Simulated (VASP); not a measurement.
AlP, 2 atoms in the cell. The structure is cubic, space group Pm-3m (No. 221). Conventional cell: a = 3.559 Å, b = 3.559 Å, c = 3.559 Å, α = 90.00°, β = 90.00°, γ = 90.00°. Al (site symmetry m-3m) has 8 P at 3.08 Å as nearest neighbours. P (site symmetry m-3m) has 8 Al at 3.08 Å as nearest neighbours. The cell was built by a generator and needn't be a form met in nature.

```yaml
Program: VASP 6.6.1
Task: relaxation of cell and atoms
Functional: PBE
Potentials_or_basis: VASP PAW PBE potentials, release 64 (Al, P)
Cutoff: 600 eV
k_mesh: 8 × 8 × 8
Occupations: fermi-dirac, width 0.05 eV
Spin: no spin polarisation
Further_INCAR_settings: ALGO = Fast; EDIFF = 1e-06; IBRION = 2; EDIFFG = -0.01; NSW = 40; ISIF = 3
```

Potentials or basis: VASP PAW PBE potentials, release 64 (Al, P).

Launch:

```sh
$ cat potpaw_PBE.64/Al/POTCAR potpaw_PBE.64/P/POTCAR > POTCAR
$ mpirun -np 1 vasp_std > vasp.out
```

Hardware: 1 thread of Intel(R) Xeon(R) 6975P-C (Granite Rapids) (shared host).

Task: How long does it take, and how much memory?

Result: Wall time 18 s on 1 thread of Intel(R) Xeon(R) 6975P-C (Granite Rapids), on a shared host, peak memory 0.16 GiB. Counts: scf iterations 45, k points 35, ion steps 6.
